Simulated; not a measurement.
What DFT gives for GaHCl$_{2}$

```yaml
crystal:
  lattice:
    - [6.36996, 0.12204, 0.04901]
    - [3.06760, -6.25753, -0.00307]
    - [0.54572, -0.03371, -9.85807]
  atoms:
    - { symbol: Ga, position: [0.35582, 0.71218, 0.44792] }
    - { symbol: Ga, position: [0.92124, 0.73536, 0.06370] }
    - { symbol: Ga, position: [0.68252, 0.23591, 0.59648] }
    - { symbol: Ga, position: [0.08640, 0.25233, 0.92636] }
    - { symbol: Cl, position: [0.96920, 0.79047, 0.41006] }
    - { symbol: Cl, position: [0.23911, 0.78036, 0.08189] }
    - { symbol: Cl, position: [0.03427, 0.21198, 0.56749] }
    - { symbol: Cl, position: [0.76338, 0.22295, 0.91072] }
    - { symbol: Cl, position: [0.43796, 0.62975, 0.64262] }
    - { symbol: Cl, position: [0.91178, 0.63354, 0.85408] }
    - { symbol: Cl, position: [0.58181, 0.35185, 0.37118] }
    - { symbol: Cl, position: [0.05136, 0.35977, 0.15271] }
    - { symbol: H, position: [0.40458, 0.89616, 0.37180] }
    - { symbol: H, position: [0.69600, 0.89469, 0.11455] }
    - { symbol: H, position: [0.60552, 0.11112, 0.62602] }
    - { symbol: H, position: [0.28681, 0.11381, 0.86194] }
```

Method: r2SCAN, no spin polarisation; PAW, plane waves to 500 eV, 3×3×2 (shifted by 0, 0, 0.5 steps) mesh, fermi-dirac occupations (width 0.1 eV), atoms fixed.

(1) What do density and ELF say about some of the short contacts?

(2) Is it stable against the elements?

(3) What is the character of the valence top and the conduction bottom?

(4) Is there a gap, and of what kind?

(5) Give the Bader charges.

Origin: a known structure type with other elements, at an estimated volume, so it need not be a known compound. Caveats: an odd or shifted mesh can miss the band edges, so this level's true gap may be smaller; atoms or cell far from equilibrium.

Answers

(1) Ga–H at 1.19 Å: least valence density 1.65 e/Å³ and ELF 0.79 there, a shared, covalent-like contact. Cl–Ga at 2.02 Å: least valence density 0.85 e/Å³ and ELF 0.37 there. These are pseudo-fields; inside the PAW spheres they differ from the all-electron ones.

(2) -0.70 eV an atom against the elements' usual phases (free molecules for gases, crystals otherwise, with no correction for O₂ or N₂), so it is bound against them; other compounds may still compete. Relaxing would lower it.

(3) Within 0.7 eV of the edges, the states project mainly on Cl p (89 %) below the gap and on Ga p (35 %), Ga s (29 %) and Cl p (19 %) above it.

(4) The gap on the k mesh is 4.50 eV; the mesh may miss the band edges, so the true gap of this level can be smaller.

(5) Bader charges in e: Ga +1.46, H -0.29 to -0.22, Cl -0.65 to -0.56. In the mean Ga gives up most and Cl takes most.

The run behind this (16 atoms in its input) took 3.7 min of wall time on one thread (processor not recorded). The program was a development build.
